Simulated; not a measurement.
Which arrangement of a defect in cubic perovskite BaZrO3 is lowest?

Calculated with an electronic-structure code (density functional theory, PAW, plane waves); no spin–orbit coupling unless a column names it. Supercell Ba8SbZr7O24, charge 0, a = 8.362 Å, b = 8.362 Å, c = 8.362 Å, α = 90.00°, β = 90.00°, γ = 90.00°, the single k point (¼, ¼, ¼) without its symmetry partners. All starts hold the same atoms, so total energies compare directly. Each was relaxed with PBEsol in a fixed cell; other functionals are single points on PBEsol atoms.

Starts (places in fractions of the cell):
- start 1: Sb started on a Ba site and Ba started on a Zr site, 3.62 Å apart on the ideal sites at (0.500, 0.500, 0.500; 0.250, 0.250, 0.250)
- start 2: Sb started on a Zr site at (0.250, 0.250, 0.250)

**Question.** Which start is likely to end lowest, and by about how much?

**Answer.** PBEsol: start 2, by 4.21 eV over the next; r²SCAN: start 2, by 4.95 eV over the next.

```
  start  PBEsol energy above the lowest (eV)  r²SCAN energy above the lowest (eV)  moment (μB; PBEsol, r²SCAN)    nearest atoms at the end (Å)
start 1                                 4.21                                 4.95                     1.0; 1.0  O 2.03, O 2.03, O 2.03, O 2.44
start 2                                 0.00                                 0.00                     1.0; 1.0  O 2.12, O 2.12, O 2.13, O 2.13
```

The functionals agree on the lowest. By r²SCAN the Boltzmann weight of the second against the lowest is about 1e-25 at 1000 K, before site counts and vibrations.

Nearest atoms count from the first placed atom, else from the first vacant site. Each end is a point of small forces, not tested as a minimum, and a lower structure may exist that no start reached. The ideal cubic host may itself distort, and open points of one kind can be equal by symmetry.

Wall time of the runs with 40 atoms in the input: r2SCAN single point (2 runs), 18 to 22 s each; PBEsol relaxation (2 runs), 29 to 77 s each. They ran on 8 threads of AMD EPYC 9R45 or Intel Xeon 6975P-C. Launch command: `dft run in.yaml --threads 8 --pin off --max-ram 13300MiB --runs-dir r --events-out ev --progress --plain`. Each time covers all that its run computed. The machines were shared, so the times are rough. The program was a development build.
